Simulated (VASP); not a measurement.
# CdTe (F-43m) in VASP: further runs, part 2 of 2

VASP 6.6.1. The steps go on from the part before.

### Step 3. Single point, PBE (38.42 Å³/atom)

This run uses another cell than the first one, of 38.42 Å³/atom.

Contents of INCAR:

```
  ALGO = Normal
  EDIFF = 1E-6
  ENCUT = 500
  GGA = PE
  GGA_COMPAT = F
  ISIF = 2
  ISMEAR = 0
  LASPH = T
  LCHARG = T
  LELF = T
  LREAL = F
  LVHAR = T
  LWAVE = F
  NBANDS = 16
  NELM = 120
  PREC = Accurate
  SIGMA = 0.02
```

Contents of KPOINTS:

```
k-points
0
Gamma
  10 10 10
```

Contents of POSCAR:

```
CdTe
1.0
    0.0000000000      3.3744135182      3.3744135182
    3.3744135182      0.0000000000      3.3744135182
    3.3744135182      3.3744135182      0.0000000000
Cd Te
1 1
Direct
    0.0000000000      0.0000000000      0.0000000000
    0.2500000000      0.2500000000      0.2500000000
```

Potentials or basis: VASP PAW PBE potentials, release 64 (Cd, Te).

On the command line:

```console
$ cat potpaw_PBE.64/Cd/POTCAR potpaw_PBE.64/Te/POTCAR > POTCAR
$ mpirun -np 1 vasp_std > vasp.out
```

Wall time 33 s (1 thread of Intel Xeon (Emerald Rapids), shared host); peak memory 0.24 GiB.

The run converged. Its results:

| Property | Result |
| --- | --- |
| Free energy | -4.7895 eV |
| Pressure | -1.7 GPa |
| Band gap on the k mesh | 0.41 eV |

Levels at points of the mesh, in eV from the valence-band top:
| k point | band 6 | band 7 | band 8 | band 9 | band 10 | band 11 | band 12 | band 13 |
| --- | --- | --- | --- | --- | --- | --- | --- | --- |
| (0.00, 0.00, 0.00) | -7.76 | 0.00 | 0.00 | 0.00 | 0.41 | 4.66 | 4.66 | 4.66 |
| (0.50, 0.00, 0.00) | -7.50 | -3.79 | -0.61 | -0.61 | 1.69 | 5.21 | 5.21 | 6.89 |
| (0.50, 0.50, 0.00) | -7.40 | -3.76 | -1.49 | -1.49 | 2.64 | 2.85 | 8.23 | 8.52 |

Caveat: semilocal functionals underestimate gaps, and a narrow one can read as zero; spin-orbit coupling is left out, which moves the levels of the heavy elements.

### Step 4. Single point, PBE (39.51 Å³/atom)

This run uses another cell than the first one, of 39.51 Å³/atom.

Contents of INCAR:

```
  PREC = Accurate
  ENCUT = 500
  EDIFF = 1E-6
  ISMEAR = 0
  SIGMA = 0.02
  LREAL = False
  LASPH = True
  NELM = 120
  ALGO = Normal
  ISIF = 2
  LWAVE = False
  LCHARG = True
  GGA = PE
  LELF = True
  LVHAR = True
  NBANDS = 16
  GGA_COMPAT = False
```

Contents of KPOINTS:

```
regular mesh
0
Gamma
  10 10 10
```

Contents of POSCAR:

```
CdTe
1.0
    0.0000000000      3.4059519212      3.4059519212
    3.4059519212      0.0000000000      3.4059519212
    3.4059519212      3.4059519212      0.0000000000
Cd Te
1 1
Direct
    0.0000000000      0.0000000000      0.0000000000
    0.2500000000      0.2500000000      0.2500000000
```

Potentials or basis: VASP PAW PBE potentials, release 64 (Cd, Te).

On the command line:

```console
$ cat potpaw_PBE.64/Cd/POTCAR potpaw_PBE.64/Te/POTCAR > POTCAR
$ mpirun -np 1 vasp_std > vasp.out
```

OUTCAR:

```text
PREC = Accurate
   ENCUT = 500
   EDIFF = 1E-6
   ISMEAR = 0
   LREAL = False
   LASPH = True
   NELM = 120
   ISIF = 2
   GGA = PE

 ion  position               nearest neighbor table
   1  0.000  0.000  0.000-   2 2.95   2 2.95   2 2.95   2 2.95
   2  0.250  0.250  0.250-   1 2.95   1 2.95   1 2.95   1 2.95

  LATTYP: Found a face centered cubic cell.
 ALAT       =     6.8119038424

  Lattice vectors:

 A1 = (   0.0000000000,   3.4059519212,   3.4059519212)
 A2 = (   3.4059519212,   0.0000000000,   3.4059519212)
 A3 = (   3.4059519212,   3.4059519212,   0.0000000000)

Analysis of symmetry for initial positions (statically):
=====================================================================
 Subroutine PRICEL returns:
 Original cell was already a primitive cell.

 Routine SETGRP: Setting up the symmetry group for a
 face centered cubic supercell.

 Subroutine GETGRP returns: Found 24 space group operations
 (whereof 24 operations were pure point group operations)
 out of a pool of 48 trial point group operations.

The static configuration has the point symmetry T_d .

Analysis of symmetry for dynamics (positions and initial velocities):
[... 153 lines left out ...]
  ext. energy  EPLUGINS =         0.00000000
  ---------------------------------------------------
  free energy    TOTEN  =        -4.76151531 eV

  energy without entropy =       -4.76151531  energy(sigma->0) =       -4.76151531

 E-fermi :   1.2322     XC(G=0):  -7.9407

 val. band max:        1.1115016275   @ k =   0.0000   0.0000   0.0000
 cond. band min:       1.4479384305   @ k =   0.0000   0.0000   0.0000
 fundamental gap:      0.3364368030
 Fermi energy:         1.2322127413

 k-point     1 :       0.0000    0.0000    0.0000
  band No.  band energies     occupation
      1      -9.3209      2.00000
      2      -6.7705      2.00000
      3      -6.7705      2.00000
      4      -6.7705      2.00000
      5      -6.6048      2.00000
      6      -6.6048      2.00000
[... 433 lines left out ...]
      3      -6.6938      2.00000
      4      -6.6448      2.00000
      5      -6.5899      2.00000
      6      -6.4026      2.00000
[... 8 lines left out ...]
     15      11.2812      0.00000
     16      12.1157      0.00000

 [... further k-points ...]
[... 5 lines left out ...]
  --------------------------------------------------------------------------------------
  -------------------------------------------------------------------------------------
  Total       -1.1780290     -1.1780290     -1.1780290     -0.0000000      0.0000000      0.0000000
  in kB      -23.8847686    -23.8847686    -23.8847686     -0.0000000      0.0000000      0.0000000
  external PRESSURE =     -23.8847686 kB  Pullay stress =       0.0000000 kB

 VOLUME and BASIS-vectors are now :
 -----------------------------------------------------------------------------
  energy-cutoff  :      500.00
  volume of cell :       79.02
      direct lattice vectors                 reciprocal lattice vectors
     0.000000000  3.405951921  3.405951921    -0.146801837  0.146801837  0.146801837
     3.405951921  0.000000000  3.405951921     0.146801837 -0.146801837  0.146801837
     3.405951921  3.405951921  0.000000000     0.146801837  0.146801837 -0.146801837

 POSITION                                       TOTAL-FORCE (eV/Angst)
 -----------------------------------------------------------------------------------
      0.00000      0.00000      0.00000        -0.000000     -0.000000      0.000000
      1.70298      1.70298      1.70298         0.000000      0.000000      0.000000
 -----------------------------------------------------------------------------------
    total drift:                                0.000000      0.000000      0.000000

  FREE ENERGIE OF THE ION-ELECTRON SYSTEM (eV)
  ---------------------------------------------------
  free  energy   TOTEN  =        -4.7615153122 eV

  energy  without entropy=       -4.7615153122  energy(sigma->0) =       -4.76151531
```

Wall time 86 s (1 thread of Intel Xeon 8481C, shared host); peak memory 0.23 GiB.

Results:

| Property | Result |
| --- | --- |
| Free energy | -4.7615 eV |
| Pressure | -2.4 GPa |
| Band gap on the k mesh | 0.34 eV |

Caveat: semilocal functionals underestimate gaps, and a narrow one can read as zero; spin-orbit coupling is left out, which moves the levels of the heavy elements.

### Step 5. Single point, PBE

This run uses another cell than the first one, of 36.25 Å³/atom.

Contents of INCAR:

```
PREC = Accurate
ENCUT = 500
EDIFF = 1E-6
ISMEAR = 0
SIGMA = 0.02
LREAL = False
LASPH = True
NELM = 120
ALGO = Normal
ISIF = 2
LWAVE = False
LCHARG = False
GGA = PE
NBANDS = 16
GGA_COMPAT = False
```

KPOINTS is that of step 4.

Contents of POSCAR:

```
CdTe
1.0
    0.0000000000      3.3095047885      3.3095047885
    3.3095047885      0.0000000000      3.3095047885
    3.3095047885      3.3095047885      0.0000000000
Cd Te
1 1
Direct
    0.0000000000      0.0000000000      0.0000000000
    0.2500000000      0.2500000000      0.2500000000
```

On the command line:

```console
$ cat potpaw_PBE.64/Cd/POTCAR potpaw_PBE.64/Te/POTCAR > POTCAR
$ mpirun -np 1 vasp_std > vasp.out
```

Run time: 41 s. Hardware: 1 thread of Intel Xeon (Emerald Rapids), shared host; peak memory 0.23 GiB.

It converged, with:

```yaml
Free_energy: -4.8128 eV
Pressure: 0.1 GPa
Band_gap_on_the_k_mesh: 0.58 eV
```

Levels at points of the mesh, in eV from the valence-band top:
```csv
k point,band 6,band 7,band 8,band 9,band 10,band 11,band 12,band 13
"(0.00, 0.00, 0.00)",-7.87,0.00,0.00,0.00,0.58,4.64,4.64,4.64
"(0.50, 0.00, 0.00)",-7.57,-4.08,-0.69,-0.69,1.75,5.21,5.21,7.01
"(0.50, 0.50, 0.00)",-7.45,-4.01,-1.66,-1.66,2.67,2.74,8.51,8.81
```

Caveat: semilocal functionals underestimate gaps, and a narrow one can read as zero; spin-orbit coupling is left out, which moves the levels of the heavy elements.

### Step 6. Single point, PBE (32.99 Å³/atom)

This run uses another cell than the first one, of 32.99 Å³/atom.

Contents of INCAR:

```
SYSTEM = CdTe
ALGO = Normal
EDIFF = 1E-6
ENCUT = 500
GGA = PE
GGA_COMPAT = .FALSE.
ISIF = 2
ISMEAR = 0
LASPH = .TRUE.
LCHARG = .FALSE.
LREAL = .FALSE.
LWAVE = .FALSE.
NBANDS = 16
NELM = 120
PREC = Accurate
SIGMA = 0.02
```

Contents of KPOINTS:

```
k-points
0
G
  10 10 10
  0 0 0
```

Contents of POSCAR:

```
CdTe
1.0
    0.0000000000      3.2070825929      3.2070825929
    3.2070825929      0.0000000000      3.2070825929
    3.2070825929      3.2070825929      0.0000000000
Cd Te
1 1
Direct
    0.0000000000      0.0000000000      0.0000000000
    0.2500000000      0.2500000000      0.2500000000
```

Potentials or basis: VASP PAW PBE potentials, release 64 (Cd, Te).

On the command line:

```console
$ cat potpaw_PBE.64/Cd/POTCAR potpaw_PBE.64/Te/POTCAR > POTCAR
$ mpirun -np 1 vasp_std > vasp.out
```

Wall time 40 s (1 thread of Intel Xeon (Emerald Rapids), shared host); peak memory 0.23 GiB.

Results (log left out):

| Property | Result |
| --- | --- |
| Free energy | -4.7310 eV |
| Pressure | 4.3 GPa |
| Band gap on the k mesh | 0.87 eV |

Levels at points of the mesh, in eV from the valence-band top:
```tsv
k point	band 7	band 8	band 9	band 10	band 11	band 12
(0.00, 0.00, 0.00)	0.00	0.00	0.00	0.87	4.58	4.58
(0.50, 0.00, 0.00)	-4.61	-0.82	-0.82	1.85	5.17	5.17
(0.50, 0.50, 0.00)	-4.46	-1.97	-1.97	2.54	2.66	9.01
```

Caveat: the cell stands under pressure; spin-orbit coupling is left out, which moves the levels of the heavy elements. PBE gaps usually lie below the measured ones, often by a third to a half.

### Step 7. Summary

| cell | gap on the mesh (eV) | pressure (GPa) |
| --- | --- | --- |
| a = 4.585 Å, angles 60.0°, 2 atoms | 0.77 | 2.6 |
| a = 4.772 Å, angles 60.0°, 2 atoms | 0.41 | -1.7 |
| a = 4.817 Å, angles 60.0°, 2 atoms | 0.34 | -2.4 |
| a = 4.680 Å, angles 60.0°, 2 atoms | 0.58 | 0.1 |
| a = 4.535 Å, angles 60.0°, 2 atoms | 0.87 | 4.3 |

Alike in all rows: task single point; level PBE; potentials or basis VASP PAW PBE potentials, release 64 (Cd, Te); no spin polarisation; k mesh 10 × 10 × 10; cutoff (eV) 500; smearing gaussian 0.02 eV.

Caveats: spin-orbit coupling is left out, which moves the levels of the heavy elements; semilocal functionals underestimate gaps, and a narrow one can read as zero (at least some runs); the cell stands under pressure (at least some runs).

Total energies depend on the potentials used, so only differences within one code and one set of settings carry meaning.

### Step 8. Comparison with measurements

Step 5. A measured gap of CdTe is 1.607 eV (0 K; a printed reference work, data compilation); the calculated 0.58 eV misses it by -1.02 eV. So large a miss can be the level of theory's own, or it may mean another phase, state or a wrong row. Spin-orbit coupling on Cd, Te is left out. The value is that of PBE, without temperature or zero-point motion. Semilocal functionals fall short of measured gaps as a rule.
